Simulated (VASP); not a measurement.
MoS2: single point with PBE

The system is MoS2, a slab with vacuum.

```
Mo S
1.0
     3.18388    0.00000    0.00000
    -1.59194    2.75732    0.00000
     0.00000    0.00000   30.57252
Mo S
1 2
Cartesian
  0.0000 1.8382 9.0000
  1.5919 0.9191 10.5524
  1.5919 0.9191 7.4476
```

The cell was built by a generator and needn't be a form met in nature.

| Quantity | Value |
| --- | --- |
| Program | VASP 6.6.1 |
| Task | single point |
| Functional | PBE |
| Potentials or basis | VASP PAW PBE potentials, release 64 (Mo_sv, S) |
| Cutoff | 520 eV |
| k mesh | 9 × 9 × 1 |
| Occupations | gaussian, width 0.01 eV |
| Spin | no spin polarisation |
| Dipole correction | yes |
| Further INCAR settings | ALGO = Normal; EDIFF = 1e-06; NBANDS = 20 |

- Largest force: 0.186 eV/Å
- Band gap on the k mesh: 1.61 eV, indirect (least direct gap 1.66 eV)

Forces in eV/Å, atoms in the order of the input:
```
Mo   0.000  0.000  0.000
S    0.000  0.000  0.186
S    0.000  0.000 -0.186
```

Levels at points of the mesh, in eV from the valence-band top:
```csv
k point,band 11,band 12,band 13,band 14,band 15,band 16
"(0.00, 0.00, 0.00)",-1.57,-1.57,0.00,2.73,2.73,3.01
```

It took 71 s on 1 thread of Intel(R) Xeon(R) 6975P-C (Granite Rapids), with other jobs on the host, peak memory 0.38 GiB.

A hybrid or GW would open this gap; PBE tends to underestimate it.
